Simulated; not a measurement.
CoN: strain and displacement

```xyz
2
Lattice="0.0000 2.0006 2.0006 2.0006 0.0000 2.0006 2.0006 2.0006 0.0000" Properties=species:S:1:pos:R:3 pbc="T T T"
Co    0.0000    0.0000    0.0000
N     2.0006    2.0006    2.0006
```

Atom numbers follow the list: Co1, N2.

The conventional cell has a = 4.001 Å, b = 4.001 Å, c = 4.001 Å, α = 90.00°, β = 90.00°, γ = 90.00°. Around Co (atom 1) lie 6 N at 2.00 Å. N (atom 2) has 6 Co at 2.00 Å as nearest neighbours.

The structure comes from a relaxation in the same program, started in the rocksalt type, and has space group Fm-3m. Whether it is a known phase or the ground state wasn't checked.

The magnetic state is the one reached from the start moments; no search over orders was made, so it needn't be the ground state.

Method: DFT, PBE, all-electron PAW with datasets made for the crystal, scalar-relativistic.

The runs use a Γ-centred 14×14×14 k mesh, Fermi–Dirac smearing of 0.08 eV, cutoff 460 eV (chosen by the program for this cell), spin-polarised from start moments Co1 2 μB.

The unchanged cell is at -0.09 GPa, so energy changes include a term −P ΔV where the volume moves.

In a metal, stresses and small energies carry noise from the k mesh.

x, y and z are the Cartesian axes of the cell as listed; fractional coordinates follow a strain, and an engineering shear is twice the off-diagonal strain component.

Problem. With this change (x and y strained by -4 %, z held), what becomes of the energy and stress and moment?

Solution. Energy change +62 meV/atom; stress change (xx, yy, zz, yz, xz, xy) 35.45, 35.45, 21.14, 0.00, 0.00, 0.00 GPa, compression positive; moment 0.15 → 0.00 μB.

Problem. With this change (xy engineering shear strain of +4 %), what becomes of the energy and stress and moment?

Solution. Energy change +3 meV/atom; stress change (xx, yy, zz, yz, xz, xy) 0.06, 0.06, 0.02, 0.00, 0.00, -2.99 GPa, compression positive; moment 0.15 → 0.19 μB.

Run times: 3 timed runs behind this (inputs of 2 atoms) took 55 s to 2.1 min of wall time each, on one thread (processor not recorded). Launch command of the longest: `dft run input.yaml --threads 1 --pin off --max-ram 3072MiB --backend cpu --events-out ev --progress --plain --runs-dir out`. The program was a development build.
